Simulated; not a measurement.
PbSe with Sr replacing Pb: Gradients around a point defect

Defect: Sr replacing Pb, neutral cell, 54 atoms; a supercell of PbSe (rock salt type, Fm-3m) built from a structure deposited in the COD, with the ions relaxed around the defect (PBE).

```
Sr Pb Se
1.0
     0.00000    9.18195    9.18195
     9.18195    0.00000    9.18195
     9.18195    9.18195    0.00000
Sr Pb Se
1 26 27
Direct
  0.00000 0.00000 0.00000
  0.00000 0.00000 0.33346
  0.00000 0.00000 0.66654
  0.00000 0.33346 0.00000
  0.99991 0.33336 0.33336
  0.00000 0.33346 0.66654
  0.00000 0.66654 0.00000
  0.00000 0.66654 0.33346
  0.00009 0.66664 0.66664
  0.33346 0.00000 0.00000
  0.33336 0.99991 0.33336
  0.33346 0.00000 0.66654
  0.33336 0.33336 0.99991
  0.33336 0.33336 0.33336
  0.33369 0.33369 0.66631
  0.33346 0.66654 0.00000
  0.33369 0.66631 0.33369
  0.33369 0.66631 0.66631
  0.66654 0.00000 0.00000
  0.66654 0.00000 0.33346
  0.66664 0.00009 0.66664
  0.66654 0.33346 0.00000
  0.66631 0.33369 0.33369
  0.66631 0.33369 0.66631
  0.66664 0.66664 0.00009
  0.66631 0.66631 0.33369
  0.66664 0.66664 0.66664
  0.16670 0.16670 0.16670
  0.16670 0.16670 0.49990
  0.16706 0.16706 0.83294
  0.16670 0.49990 0.16670
  0.16642 0.50000 0.50000
  0.16642 0.50000 0.83358
  0.16706 0.83294 0.16706
  0.16642 0.83358 0.50000
  0.16706 0.83294 0.83294
  0.49990 0.16670 0.16670
  0.50000 0.16642 0.50000
  0.50000 0.16642 0.83358
  0.50000 0.50000 0.16642
  0.50000 0.50000 0.50000
  0.50000 0.50000 0.83358
  0.50000 0.83358 0.16642
  0.50000 0.83358 0.50000
  0.50010 0.83330 0.83330
  0.83294 0.16706 0.16706
  0.83358 0.16642 0.50000
  0.83294 0.16706 0.83294
  0.83358 0.50000 0.16642
  0.83358 0.50000 0.50000
  0.83330 0.50010 0.83330
  0.83294 0.83294 0.16706
  0.83330 0.83330 0.50010
  0.83330 0.83330 0.83330
```

Sites (sets of like atoms) are named by element and the number of their first atom in this list.

The defect sits at fractional position (0.0000, 0.0000, 0.0000).

Method: Kohn–Sham DFT, r2SCAN, plane waves and PAW, scalar-relativistic, 500 eV cutoff, Γ-centred 2×2×2 k-points, Fermi–Dirac smearing 0.01 eV.

V_zz is the principal component of the electric field gradient with the largest magnitude, η = (V_xx − V_yy)/V_zz and C_Q = eQV_zz/h.

Moments used: Q(87Sr) = 305.0 mb. A dash for C_Q marks nuclei without such a moment.

Question: List the sites by distance from the defect with their parameters.

Answer: The run is not spin-polarised.

```csv
site,atoms alike,distance (Å),V_zz (10²¹ V/m²),η,C_Q (MHz)
Sr,1,0.00,0.00,–,0
Se30,6,3.07,-8.17,0.00,–
Pb2,12,4.33,0.35,0.65,–
Se28,8,5.30,0.023,0.00,–
Pb15,6,6.13,1.92,0.00,–
Se32,12,6.84,0.14,0.67,–
Pb5,8,7.50,-0.012,0.00,–
Se41,1,9.18,0.00,–,–
```

In the pure host every site is cubic and has no gradient, so all of these come from the defect and its images; values under about 0.05 can also be noise of the relaxation.

The impurity has 6 Se at 3.07 Å.

The defect repeats with the cell of 54 atoms, so it feels its images. Se32, Pb5 and Se41 lie about as near to a second image as to the first, so V_zz and η there (zeros too) aren't those beside a lone defect. The relaxation keeps the site symmetry m-3m of the start, so the impurity can't leave its site; a start off the site could end lower. Spin–orbit coupling is left out, which by the program's warning shifts gradients at and beside heavy atoms such as Pb by some per cent, and by up to a factor of two. With a gap of 0.7 eV on this mesh, small gradients can still move by 0.1 × 10²¹ V/m² or more as the k-mesh gets denser.

Run time: the run behind this (54 atoms in its input) took 3.4 min of wall time on 4 threads of Arm Neoverse V1, with a peak memory of 7.7 GiB. The command was `dft run input.yaml --threads 4 --pin off --max-ram 10240MiB --backend cpu --events-out ev --progress --plain --runs-dir out`. The machine was shared, and the program was a development build.
